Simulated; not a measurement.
Zincblende alloy of GaP and GaN (2 of 32 P sites exchanged), 64 atoms

PAW, plane waves. PBEsol relaxation of volume and atoms (shape held) at the single k point (¼, ¼, ¼) without its symmetry partners; single points on the relaxed atoms at the single k point (¼, ¼, ¼) without its symmetry partners, onto which points of the small cell's zone fold. Arrangement: random. No spin–orbit coupling unless named.

Relaxed structure:

```cif
data_structure
_symmetry_space_group_name_H-M 'P 1'
_symmetry_Int_Tables_number 1
_cell_length_a 10.7588
_cell_length_b 10.7588
_cell_length_c 10.7588
_cell_angle_alpha 90.000
_cell_angle_beta 90.000
_cell_angle_gamma 90.000
_cell_volume 1245.35
loop_
_atom_site_label
_atom_site_type_symbol
_atom_site_fract_x
_atom_site_fract_y
_atom_site_fract_z
_atom_site_occupancy
Ga1 Ga 0.00092 0.99939 0.99973 1
Ga2 Ga 0.00225 0.99848 0.50554 1
Ga3 Ga 0.98587 0.51458 0.98432 1
Ga4 Ga 0.00033 0.50046 0.50026 1
Ga5 Ga 0.48588 0.01457 0.98427 1
Ga6 Ga 0.50029 0.00046 0.50023 1
Ga7 Ga 0.50089 0.49944 0.99974 1
Ga8 Ga 0.50223 0.49850 0.50555 1
Ga9 Ga 0.26428 0.23619 0.98425 1
Ga10 Ga 0.25013 0.25058 0.50023 1
Ga11 Ga 0.24910 0.75123 0.99973 1
Ga12 Ga 0.24814 0.75257 0.50553 1
Ga13 Ga 0.74912 0.25118 0.99972 1
Ga14 Ga 0.74814 0.25257 0.50552 1
Ga15 Ga 0.76423 0.73619 0.98425 1
Ga16 Ga 0.75017 0.75060 0.50026 1
Ga17 Ga 0.24991 0.00028 0.24960 1
Ga18 Ga 0.26420 0.01458 0.76564 1
Ga19 Ga 0.24778 0.49812 0.24468 1
Ga20 Ga 0.24895 0.49935 0.75031 1
Ga21 Ga 0.74779 0.99813 0.24469 1
Ga22 Ga 0.74894 0.99931 0.75030 1
Ga23 Ga 0.74989 0.50028 0.24961 1
Ga24 Ga 0.76420 0.51453 0.76562 1
Ga25 Ga 0.00239 0.25275 0.24450 1
Ga26 Ga 0.00098 0.25129 0.75061 1
Ga27 Ga 0.00037 0.75072 0.24967 1
Ga28 Ga 0.98574 0.73609 0.76583 1
Ga29 Ga 0.50037 0.25072 0.24963 1
Ga30 Ga 0.48574 0.23615 0.76573 1
Ga31 Ga 0.50237 0.75274 0.24453 1
Ga32 Ga 0.50094 0.75136 0.75063 1
P1 P 0.12988 0.12534 0.11934 1
P2 P 0.13003 0.12567 0.63052 1
P3 P 0.12006 0.62513 0.11951 1
P4 P 0.12003 0.62535 0.63043 1
P5 P 0.62011 0.12509 0.11948 1
P6 P 0.62001 0.12528 0.63044 1
P7 P 0.62987 0.62534 0.11936 1
P8 P 0.62998 0.62569 0.63053 1
P9 P 0.37474 0.37042 0.11949 1
P10 P 0.37490 0.37042 0.63042 1
P11 P 0.37496 0.88022 0.11937 1
P12 P 0.37535 0.88040 0.63050 1
P13 P 0.87495 0.38022 0.11938 1
P14 P 0.87536 0.38033 0.63049 1
P15 P 0.87474 0.87040 0.11948 1
P16 P 0.87503 0.87037 0.63043 1
P17 P 0.37501 0.12535 0.37476 1
P18 P 0.37513 0.62544 0.37477 1
P19 P 0.37487 0.62518 0.87486 1
P20 P 0.87510 0.12546 0.37478 1
P21 P 0.87487 0.12514 0.87485 1
P22 P 0.87503 0.62532 0.37477 1
P23 P 0.12494 0.37527 0.37431 1
P24 P 0.12497 0.37531 0.87643 1
P25 P 0.12505 0.87537 0.37584 1
P26 P 0.12501 0.87533 0.87343 1
P27 P 0.62501 0.37538 0.37581 1
P28 P 0.62501 0.37533 0.87346 1
P29 P 0.62498 0.87522 0.37435 1
P30 P 0.62493 0.87537 0.87644 1
N1 N 0.37498 0.12524 0.87500 1
N2 N 0.87491 0.62522 0.87503 1
```

**Question.** What are the mean bond lengths by pair (pairs within 1.2 times the sum of covalent radii, less contacts 15 % beyond the pair's median; cation–cation pairs of compounds aside; long ionic contacts are cut short by that bound)?

**Answer.** Ga–N 2.055 ± 0.000 Å (standard deviation, 8 bonds); Ga–P 2.350 ± 0.026 Å (standard deviation, 120 bonds).

**Question.** What gap lies between the top filled and the lowest empty level in the single points?

**Answer.** r²SCAN 1.67 eV (5.7 s on NVIDIA GB300). Away from Γ this isn't the crystal's band gap. An indirect band minimum needn't fold onto Γ of this cell; where it doesn't, these gaps are too wide.
